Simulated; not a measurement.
**CaSe: a single-point run**

Wanted: a converged single-point run for CaSe, and a check of what comes out. The structure is shown as the input types it.

Computed with an electronic-structure code (density functional or hybrid calculation with the settings of its input, plane waves (as first typed), unless a step's input says otherwise).

3 further runs of the same task are left out: 3 that didn't finish.

## 1. The structure to begin with

The structure is cubic, space group Fm-3m (No. 225). Conventional cell: a = 5.935 Å, b = 5.935 Å, c = 5.935 Å, α = 90.00°, β = 90.00°, γ = 90.00°. Ca (site symmetry m-3m) is surrounded by 6 Se at 2.97 Å. Around Se (site symmetry m-3m) lie 6 Ca at 2.97 Å.

As a file:

```
CELL_PARAMETERS angstrom
0.00000 2.96754 2.96754
2.96754 0.00000 2.96754
2.96754 2.96754 0.00000
ATOMIC_POSITIONS crystal
Ca 0.00000 0.00000 0.00000
Se 0.50000 0.50000 0.50000
```

## 2. The calculation

File input.yaml:

```yaml
crystal:
  lattice:
    - [0.0, 2.9675351129, 2.9675351129]
    - [2.9675351129, 0.0, 2.9675351129]
    - [2.9675351129, 2.9675351129, 0.0]
  atoms:
    - { symbol: Ca, position: [0.0, 0.0, 0.0] }
    - { symbol: Se, position: [0.5, 0.5, 0.5] }
kpoints:
  mp_grid: { grid: [6, 6, 6] }
hamiltonian:
  xc: r2scan
scf:
  occupations: { method: fixed }
  n_extra_bands: 4
  max_iter: 100
output:
  forces: true
  stress: true
  eigenvalues: true
basis:
  ecutwfc: 40
```

Started as:

```
> dft run input.yaml --threads 4 --pin off --max-ram 3686MiB --backend cpu --events-out ev --progress --plain --runs-dir out
```

**Question.** How will this run end, and is anything wrong with its input?

The run converged and reported no error, with warnings (band overlap at count, cutoff below recommended, metallic iterate). It gives a pressure of -3231 GPa, which is large.

Look at the input: basis.ecutwfc is 40. The cutoff lies far under what these potentials need. The potentials' recommended cutoff is 500 eV.

The test: delete basis.ecutwfc (the default then holds).

Time and hardware: of two timed runs behind this (inputs of 2 atoms), the shorter took 0.3 s of wall time and the longer 0.72 s, on 4 threads of Intel Xeon 6975P-C (Granite Rapids). Of these: r2SCAN single point, 0.72 s. The hosts were shared with other jobs. The program was a development build.
